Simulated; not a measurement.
The system is CrB.

```
Cr B
1.0
     0.00000    2.07968    2.07968
     2.07968    0.00000    2.07968
     2.07968    2.07968    0.00000
Cr B
1 1
Direct
  0.50000 0.50000 0.50000
  0.00000 0.00000 0.00000
```

The cell was built by a generator and needn't be a form met in nature.

Program: an electronic-structure code. Alike in all runs: task band structure; potentials or basis built-in PAW; spin collinear, ferromagnetic start; cell as given; k mesh 11 × 11 × 11; cutoff (eV) 500; smearing fermi-dirac 0.05 eV.

Problem. Order these runs on this cell by their pressure, lowest first.
A. level r2SCAN
B. level r2SCAN+U; U Cr d U = 1 eV; hubbard projectors ortho-atomic (the default); double counting fll (the default)
C. level r2SCAN+U; U Cr d U = 8 eV; hubbard projectors ortho-atomic (the default); double counting fll (the default)
D. level r2SCAN+U; U Cr d U = 5 eV; hubbard projectors ortho-atomic (the default); double counting fll (the default)
E. level r2SCAN+U; U Cr d U = 6 eV; hubbard projectors ortho-atomic (the default); double counting fll (the default)

Solution. A (-1.3 GPa), B (4.7 GPa), D (39.5 GPa), E (51.2 GPa), C (66.6 GPa).

Caveats: the magnetic or orbital state may not be the lowest; a cell with one magnetic atom can't hold antiferromagnetic order, which such compounds often take; the PAW data sets come from PBE, with cores solved anew for the run's functional, which leaves a small shift of forces and pressure; the U is typed as a test and isn't derived for this compound (some runs); the pressure on the cell as given is tens of GPa (some runs).

Runs at the PBE level aren't shown here.

Wall times with 2 atoms in the input: r2SCAN band structure, 10 s; r2SCAN+U band structure (4 runs), 8 s to 2.5 min each. They ran on 2 threads of Arm Neoverse V1. Launch command: `dft run input.yaml --threads 2 --pin off --max-ram 5632MiB --backend cpu --events-out ev --progress --plain --runs-dir out`. This isn't a like-for-like benchmark. The hosts were shared with other jobs. The program was a development build.
